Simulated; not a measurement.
## What a trial cell of Re3B relaxes into

These are results of DFT PBE, scalar-relativistic, plane waves, PAW, not measurements. Cutoff 420 eV, Γ-centred k mesh, Gaussian smearing, no spin polarisation in the final step.

Re3B was placed on the Cu3Au (L1_2) structure type (Pm-3m, No. 221), with B in place of Au, Re in place of Cu, at a guessed volume.

```
Re B
1.0
     3.64252    0.00000    0.00000
     0.00000    3.64252    0.00000
     0.00000    0.00000    3.64252
Re B
3 1
Cartesian
  0.0000 1.8213 1.8213
  1.8213 0.0000 1.8213
  1.8213 1.8213 0.0000
  0.0000 0.0000 0.0000
```

Steps on the 6×6×6 mesh (4 atoms). 5 of 5 steps are shown, and the free energy counts from the last. Trial steps that were taken back and renewals of the plane-wave basis can be among the rows.

```
step  ΔF (meV/atom) V (Å³/atom) P (GPa)
   1          128.5        12.08    37.15
   2           31.9        13.94   -13.88
   3            2.4        13.38    -2.24
   4            1.6        13.28     0.19
   5            0.0        13.28     0.23
```

A final relaxation ran on a 12×12×12 mesh. The relaxed crystal, Pm-3m (No. 221):

Space group Pm-3m (No. 221). a = 3.760 Å, b = 3.760 Å, c = 3.760 Å, α = 90.00°, β = 90.00°, γ = 90.00°
```tsv
atom	site	symmetry	x	y	z
Re	3c	4/mm.m	0.0000	0.5000	0.5000
B	1a	m-3m	0.0000	0.0000	0.0000
```

For Re3B, the volume per atom is 13.29 Å³, the density is 17.79 g/cm³ and the energy over the elements is 0.79 eV/atom. The gap on the 12×12×12 mesh is 0 eV (a metal).

The zero of energy is the elements' standard structures at the same level; no fitted shifts are applied.

The final run used a 12×12×12 mesh on its 4-atom cell and 0.10 eV smearing. The k mesh leaves about 4 meV/atom of noise in metals. Spin–orbit coupling is left out.

A later test with randomly moved atoms lowered the energy by 553 meV/atom on a coarse mesh, so it isn't stable against such moves and is likely a saddle point held by symmetry.

Cost: 6 runs of about 18 core-minutes in all, on Intel Xeon 6975P-C (Granite Rapids) (shared hosts).